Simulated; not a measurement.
Crystal: TaN.

```
Ta N
1.0
     3.66304    0.00000    0.00000
     0.00000    3.66304    0.00000
     0.00000    0.00000    4.56049
Ta N
2 2
Direct
  0.00000 0.50000 0.00000
  0.50000 0.00000 0.50000
  0.00000 0.00000 0.25000
  0.00000 0.00000 0.75000
```

The cell comes from a database or a generator and needn't be the stable form of this composition.

Program: an electronic-structure code. Alike in all runs: task band structure; potentials or basis built-in PAW; no spin polarisation; cell as given; k mesh 4 × 4 × 4; smearing fermi-dirac 0.05 eV; the mesh is coarse, so values aren't converged.

Q: Order these runs on this cell by their pressure, lowest first.
A. level LDA; cutoff (eV) 420
B. level r2SCAN; cutoff (eV) 500
C. level PBEsol; cutoff (eV) 420

A: A (-28.9 GPa), C (-25.1 GPa), B (-23.0 GPa).

Caveats: all runs use coarse meshes; the PAW data sets come from PBE, with cores solved anew for the run's functional, which leaves a small shift of forces and pressure; the pressure on the cell as given is tens of GPa (some runs).

Not every run made on this cell is shown here.

Wall times with 4 atoms in the input: PBEsol band structure, 2.7 s; LDA band structure, 4.2 s; r2SCAN band structure, 6.1 s. They ran on 2 threads of Arm Neoverse V2. The times give a sense of scale, and aren't a controlled comparison. The hosts were shared, so the times are rough. The program was a development build.
